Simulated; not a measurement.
A crystal relaxed with r2SCAN has space group P3m1 (No. 156) and a = 3.383 Å, c = 8.318 Å.

```csv
atom,site,x,y,z
P,1a,0.0000,0.0000,0.0075
P,1b,0.3333,0.6667,0.3200
Xx,1c,0.6667,0.3333,0.6689
B,1b,0.3333,0.6667,0.0837
B,1c,0.6667,0.3333,0.3936
B,1a,0.0000,0.0000,0.7763
```

With r2SCAN the valence top lies at Γ and the conduction bottom at k = (0, 0.414, 0.185), 0.41 eV higher; the smallest vertical gap, at Γ, is 1.79 eV. The HSE06 gap is indirect, 0.86 eV (Γ to k = (0, 0.414, 0.185)), below the direct gap of 2.32 eV at Γ. Meshes: r2SCAN 12×12×4, HSE06 6×6×2. r2SCAN's ε∞ is 9.6 along x and y, 9.7 along z.

**Question.** Which element is Xx?
A. As
B. Ta
C. Bi
D. Sb

**Answer.** D. Xx is Sb: an ordered 6-atom cell of B3SbP2 on the zincblende lattice (P3m1). Around P lie 4 B at 1.92–2.05 Å; around P lie 4 B at 1.97–2.05 Å; around Sb lie 4 B at 2.15–2.29 Å; around B lie 4 P at 1.97–2.05 Å; around B lie 3 P at 2.05 Å and 1 Sb at 2.29 Å; around B lie 1 P at 1.92 Å and 3 Sb at 2.15 Å.

All values are calculated for a non-magnetic cell, which may be hypothetical.

No spin-orbit coupling is included; it can move band edges with weight on the heavy atoms by tenths of an eV.

Where an edge lies off the special points, it is a point of the mesh or the k point where a search put PBE's edge or least direct gap, reused for the other functionals, whose own edges may lie a little apart.

Coordinates of k points refer to the reciprocal vectors of the primitive cell of the runs.

The meshes of the hybrids are coarse, so their gaps aren't converged to the digits shown.

Cost: 7 timed runs behind this (inputs of 6 atoms) took 5.7 s to 2.2 min of wall time each (median 31 s), on 4 threads of Arm Neoverse V2. For example: PBE band structure, 5.7 s; r2SCAN single point, 8.8 s; PBE relaxation, 22 s; r2SCAN relaxation, 31 s; HSE06 single point, 41 s. Each time covers all that its run computed. The hosts were shared, so the times are rough. The program was a development build.
